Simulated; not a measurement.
# Structure optimisation: lithium, hcp

Level of theory: DFT, BLYP, plane waves (420 eV) with PAW, scalar-relativistic. The PAW files were generated under PBE, with cores re-solved for the functional.

k-point mesh 12×12×6, Fermi-Dirac smearing 0.1 eV, no spin polarisation. Cell and atoms relax.

Starting structure:

```yaml
crystal:
  lattice:
    - [3.1264265076, 0.0, 0.0]
    - [-1.5632132538, 2.7075647787, 0.0]
    - [0.0, 0.0, 5.1054544869]
  atoms:
    - { symbol: Li, position: [0.3333333333, 0.6666666667, 0.25] }
    - { symbol: Li, position: [0.6666666667, 0.3333333333, 0.75] }
hamiltonian:
  xc: blyp
  pseudopotentials:
    kind: paw
    paw:
      Li: "pseudopotentials/Li.paw"
basis:
  ecutwfc: 420
  fft_grid_basis: typed
kpoints:
  mp_grid: { grid: [12, 12, 6], shift: [0, 0, 0] }
magnetization:
  spin_polarized: false
scf:
  occupations: { method: fermi_dirac, width: 0.1 }
relax:
  max_steps: 60
  f_tol: 0.01
  cell: {}
```

What cell does the relaxation end in?

P6_3/mmc with a = 3.050 Å, c = 4.975 Å (c/a = 1.631); 20.05 Å³ per atom against 21.61 at the start (-7.2 %).

How much energy does the relaxation gain?

4.7 meV per atom.

Path of the relaxation (the plane waves are chosen anew near the end, which can shift the energy a little):

```tsv
step	E − E(final) (meV/atom)	V (Å³/atom)	P (GPa)	max force (eV/Å)
0	4.69	21.609	-0.91	0.000
1	1.26	20.842	-0.50	0.000
2	-0.05	19.968	0.05	0.000
3	-0.06	20.047	0.00	0.000
4	0.00	20.047	0.00	0.000
```

The BLYP relaxation behind this (2 atoms in its input) needed 1.5 s (wall time) on 2 threads of Intel Xeon 6975P-C (Granite Rapids). Command: `dft run input.yaml --threads 2 --pin off --max-ram 5120MiB --backend cpu --events-out ev --progress --plain --runs-dir out`. The host was shared, and the program was a development build.
